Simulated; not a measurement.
# 4 guesses for Zn2O and where they end

These are results of DFT PBE, scalar-relativistic, plane waves, PAW, not measurements. All cells share a 420 eV cutoff and Γ-centred k meshes spaced about 0.3 Å⁻¹ or finer (0.25 for metals, 2π included). No spin polarisation in the final relaxations.

Each guess was relaxed in cell and atoms at zero pressure, within the symmetry of its start. Temperature and zero-point effects are left out. Coordination counts O atoms around Zn (those within 1.25 times the shortest such distance or 1.15 times the sum of covalent radii, 1.27 where that leaves under three; the shortest distance is added where it exceeds 1.18 times the sum of covalent radii; a slash parts the counts of unlike sites).

```json
{"guess": "1", "made from": "a cell proposed by chemical analogy", "start group": "R-3m", "V start (Å³/atom)": "12.2", "end group": "?", "V end (Å³/atom)": "?", "coordination at the end": "?", "gap on mesh (eV)": "?", "E over the lowest end (meV/atom)": "?"}
{"guess": "2", "made from": "random cell", "start group": "R3m", "V start (Å³/atom)": "12.4", "end group": "R-3m", "V end (Å³/atom)": "13.5", "coordination at the end": "Zn 3", "gap on mesh (eV)": "0", "E over the lowest end (meV/atom)": "125"}
{"guess": "3", "made from": "a cell proposed by chemical analogy", "start group": "P-3m1", "V start (Å³/atom)": "12.2", "end group": "P-3m1 (anti-cadmium iodide)", "V end (Å³/atom)": "12.2", "coordination at the end": "Zn 3", "gap on mesh (eV)": "0", "E over the lowest end (meV/atom)": "75"}
{"guess": "4", "made from": "a cell proposed by chemical analogy", "start group": "P3m1", "V start (Å³/atom)": "13.0", "end group": "P3m1", "V end (Å³/atom)": "13.9", "coordination at the end": "Zn 1/1 from 3.0 Å/3/4", "gap on mesh (eV)": "0", "E over the lowest end (meV/atom)": "0"}
```

Guess 1 as it starts:

```cif
data_structure
_symmetry_space_group_name_H-M 'R-3m:H'
_symmetry_Int_Tables_number 166
_cell_length_a 2.9500
_cell_length_b 2.9500
_cell_length_c 14.5700
_cell_angle_alpha 90.000
_cell_angle_beta 90.000
_cell_angle_gamma 120.000
_cell_volume 109.81
loop_
_atom_site_label
_atom_site_type_symbol
_atom_site_symmetry_multiplicity
_atom_site_Wyckoff_symbol
_atom_site_fract_x
_atom_site_fract_y
_atom_site_fract_z
_atom_site_occupancy
Zn1 Zn 6 c 0.66667 0.33333 0.08333 1
O1 O 3 a 0.00000 0.00000 0.00000 1
```

Question: Fill in the missing row: what does this guess relax into, and where does it rank?

Answer: It ends in the anti-cadmium chloride type, space group R-3m (No. 166), with a = 3.003 Å, c = 14.131 Å, 12.3 Å³/atom and no gap. It lies 140 meV/atom over the lowest end, above guess 2 and so the highest of the set. Counting O atoms around Zn, this end has Zn 3 and the lowest (guess 4) has Zn 1/1 from 3.0 Å/3/4.

```
Zn O
1.0
     1.50127    0.86676    4.71041
    -1.50127    0.86676    4.71041
     0.00000   -1.73352    4.71041
Zn O
2 1
Direct
  0.76038 0.76038 0.76038
  0.23962 0.23962 0.23962
  0.00000 0.00000 0.00000
```

Formation energies are uncorrected and refer to the elements' standard structures at the same level (O₂ as a molecule).

Question: Is the lowest end bound against the elements?

Answer: Yes: its formation energy is −0.82 eV/atom. It lies below the elements, which doesn't yet make it stable against other compounds or structures.

Cells relaxed within their symmetry can be saddle points. A lower structure may well exist outside this small set. Some structure types and database cells were kept out of the candidates from the start, so a known form may be missing.

The lowest end is the only one with clearly unlike zinc environments: one site has four oxygen neighbours, as in ordinary zinc oxide, while another has its nearest oxygen only at 3.0 Å, too far for a normal Zn–O bond. This suggests incipient disproportionation into oxide-like and metal-like regions. The chemistry favours it: once oxygen is reduced to oxide, Zn₂O keeps two valence electrons per formula unit in zinc 4s/4p states, which can be accommodated in Zn–Zn bonding, while Zn(II) gains strong, polar bonds to oxygen. The absence of a gap in all four ends fits delocalised electrons of this kind.

Oxygen coordination alone doesn't set the ranking, since the three ends with threefold zinc still differ in energy. The anti-cadmium iodide and anti-cadmium chloride types share the same kind of layer, so their separation of 75 against 140 meV/atom probably reflects different Zn–Zn contacts between the layers. The decisive competitor, a mixture of ZnO and zinc metal, isn't evaluated here.

Timing: 8 of the runs behind this (inputs of 3 to 6 atoms; 1 unconverged or failed) lasted 21 s to 5.6 min of wall time each (median 66 s), on one thread of Intel Xeon at 2.5 GHz (Skylake/Cascade Lake). Launch command: `dft run input.yaml --threads 1 --pin off --max-ram 2560MiB --backend cpu --events-out ev --progress --plain --runs-dir out`. The hosts were shared with other jobs. The program was a development build.
